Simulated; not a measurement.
Method: DFT PBE, scalar-relativistic, plane waves, PAW. All cells share a 420 eV cutoff and Γ-centred k meshes spaced at most about 0.3 Å⁻¹ (2π included). No spin polarisation in the final relaxations.

These are static total energies at zero pressure. All come from trial cells, and lower structures may exist.

Question: These unrelaxed guesses for ZrTi2O6 are each relaxed within their symmetry. Order them by the energy at which they end, lowest first.
A.

```
Zr Ti O
1.0
    -1.80514    1.80514    7.65856
     1.80514   -1.80514    7.65856
     1.80514    1.80514   -7.65856
Zr Ti O
1 2 6
Cartesian
  0.0000 0.0000 0.0000
  0.0000 0.0000 10.2114
  0.0000 0.0000 5.1057
  1.8051 0.0000 3.8293
  0.0000 1.8051 6.3821
  0.0000 1.8051 1.2764
  1.8051 0.0000 6.3821
  1.8051 0.0000 1.2764
  0.0000 1.8051 3.8293
```

B.

```
Zr Ti O
1.0
     3.61028    0.00000    0.00000
    -1.80514    3.12659    0.00000
     0.00000    0.00000    8.84334
Zr Ti O
1 2 6
Direct
  0.00000 0.00000 0.00000
  0.66667 0.33333 0.33333
  0.33333 0.66667 0.66667
  0.33333 0.66667 0.41667
  0.00000 0.00000 0.75000
  0.66667 0.33333 0.08333
  0.66667 0.33333 0.58333
  0.33333 0.66667 0.91667
  0.00000 0.00000 0.25000
```

Answer: B (ends in P-3m1, 0 meV/atom), A (ends in I4/mmm, 19 meV/atom).

Cells relaxed within their symmetry can be saddle points. Some candidate types were left out of the draw beforehand, so a known form may be missing.

Timing: of two of the runs behind this (PBE cell relaxation; inputs of 9 atoms), the shorter needed 66 s of wall time and the longer 2.7 min, on one thread of Arm Neoverse V1. Launch command: `dft run input.yaml --threads 1 --pin off --max-ram 2560MiB --backend cpu --events-out ev --progress --plain --runs-dir out`. The hosts were shared, and the program was a development build.
